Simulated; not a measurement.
Level of theory: DFT PBE, scalar-relativistic, plane waves, PAW. All cells share a 420 eV cutoff and Γ-centred k meshes spaced at most about 0.3 Å⁻¹ (2π included). No spin polarisation in the final relaxations.

Temperature and zero-point effects are left out.

Two forms of YSc3O6 were relaxed alike.

A. Space group P3m1 (No. 156), trigonal, a = 3.466 Å, c = 11.414 Å. Y has 3 O at 2.15 Å, 4 O at 2.45–2.52 Å, 1 O at 3.38 Å, 6 Y at 3.47 Å and 6 Sc at 3.54–3.59 Å; Sc on its first site is surrounded by 3 O at 2.10 Å and 4 O at 2.28–2.38 Å; Sc on its second site has 4 O at 2.05–2.12 Å, 3 O at 2.51 Å, 9 Sc at 3.39–3.47 Å and 3 Y at 3.54 Å; Sc on its third site is surrounded by 3 O at 2.05 Å, 1 O at 2.18 Å, 3 O at 2.50 Å, 1 O at 3.40 Å, 9 Sc at 3.42–3.47 Å and 3 Y at 3.59 Å; around O on its first site lie 3 Sc at 2.05 Å, 1 Sc at 2.28 Å, 3 O at 2.60 Å and 3 O at 2.81 Å; 5 more sites not described.

B. Space group Cm (No. 8), monoclinic, a = 6.412 Å, b = 3.287 Å, c = 11.465 Å, β = 95.3°. Y has 3 O at 2.16–2.17 Å, 3 O at 2.39–2.46 Å, 1 O at 2.66 Å, 2 Y at 3.29 Å, 6 Sc at 3.36–3.75 Å, 1 O at 3.44 Å and 4 Y at 3.60 Å; around Sc on its first site lie 6 O at 2.09–2.24 Å; Sc on its second site has 4 O at 2.06–2.11 Å, 2 O at 2.32 Å, 1 O at 2.99 Å, 5 Sc at 3.29–3.37 Å, 1 Y at 3.36 Å, 4 Sc at 3.60 Å, 1 O at 3.74 Å, 2 Y at 3.75 Å and 4 O at 3.88–3.91 Å; around Sc on its third site lie 4 O at 2.07–2.16 Å, 2 O at 2.34 Å, 1 O at 2.90 Å, 3 Sc at 3.19–3.29 Å, 1 O at 3.47 Å, 3 Y at 3.54–3.58 Å and 6 Sc at 3.60–3.73 Å; O on its first site has 3 Sc at 2.06–2.09 Å and 1 Sc at 2.24 Å; 5 more sites not described.

**Question.** Which would you expect to be lower, and how large is the difference?

**Answer.** B is lower, by 4 meV/atom. A has space group P3m1 (No. 156), 11.9 Å³/atom and a gap of 3.38 eV on its mesh; B has space group Cm (No. 8), 12.0 Å³/atom and a gap of 3.45 eV. Counting O atoms around Sc and Y (those within 1.25 times the shortest such distance or 1.15 times the sum of covalent radii; a plus sign parts nearer from farther groups; a slash parts the counts of unlike sites), A has Y 3+4, Sc 4+3/7 and B has Y 3+4, Sc 4+2/6. Both come from invented guesses.

Kohn–Sham gaps at this level usually fall short of measured ones. Cells relaxed within their symmetry can be saddle points. The Cm cell of YSc3O6 came from shaking the P3m1 one.

Cost: of two of the runs behind this (PBE cell relaxation; inputs of 10 atoms), the shorter took 19 s of wall time and the longer 52 s, on 4 threads of Intel Xeon at 2.7 GHz. Launch command: `dft run input.yaml --threads 4 --pin off --max-ram 8192MiB --backend cpu --events-out ev --progress --plain --runs-dir out`. The hosts were shared with other jobs. The program was a development build.
